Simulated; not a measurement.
The guess for Mn3AlN4 was proposed by analogy with related compounds (P3m1, No. 156). Its size is a guess.

```cif
data_structure
_symmetry_space_group_name_H-M 'P3m1'
_symmetry_Int_Tables_number 156
_cell_length_a 3.1900
_cell_length_b 3.1900
_cell_length_c 10.3400
_cell_angle_alpha 90.000
_cell_angle_beta 90.000
_cell_angle_gamma 120.000
_cell_volume 91.12
loop_
_atom_site_label
_atom_site_type_symbol
_atom_site_symmetry_multiplicity
_atom_site_Wyckoff_symbol
_atom_site_fract_x
_atom_site_fract_y
_atom_site_fract_z
_atom_site_occupancy
Mn1 Mn 1 c 0.66667 0.33333 0.25000 1
Mn2 Mn 1 b 0.33333 0.66667 0.50000 1
Mn3 Mn 1 c 0.66667 0.33333 0.75000 1
Al1 Al 1 b 0.33333 0.66667 0.00000 1
N1 N 1 b 0.33333 0.66667 0.19000 1
N2 N 1 c 0.66667 0.33333 0.94000 1
N3 N 1 c 0.66667 0.33333 0.44000 1
N4 N 1 b 0.33333 0.66667 0.69000 1
```

Method: DFT PBE, scalar-relativistic, plane waves, PAW. Cutoff 420 eV, Gaussian smearing, Γ-centred meshes. Cell and atoms relax first on a coarse mesh, the cell is then made exact in the group found at 0.06 to 0.08 Å, and last on a converged mesh; the steps can't lower the symmetry of their start. Collinear spin, starting moments Mn 4.0 (×3) μB.

A guess keeps its type if space group and coordination stay and the shape of the cell changes little (axis ratios within about 15 %, angles within 6°); the volume may change.

Problem. Does this structure survive the relaxation?

Solution. It keeps its type. The symmetry stays P3m1 (No. 156). The volume per atom shrinks by 11.1 %, from 11.4 to 10.1 Å³. The shortest distance goes from 1.94 Å (Al–N and Mn–N) to 1.79 Å (Mn–N). The ratio c/a of the conventional cell changes by a factor of 0.99. Counting neighbours within 15 % of an atom's shortest distance, the start has Al 4, Mn 4, N 4 and the end Al 4, Mn 4, N 4.

The last run used collinear spin, a 12×12×4 mesh (in the run's order of axes) for its 8-atom cell and Gaussian smearing of 0.10 eV. Another magnetic order may lie lower. A structure relaxed within its symmetry needn't be a true minimum.

Time and hardware: 3 of the runs behind this (PBE cell relaxation; inputs of 8 atoms) took 1.7 to 11 min of wall time each, on one thread of Arm Neoverse V2. Launch command: `dft run input.yaml --threads 1 --pin off --max-ram 2560MiB --backend cpu --events-out ev --progress --plain --runs-dir out`. The hosts were shared, so the times are rough. The program was a development build.
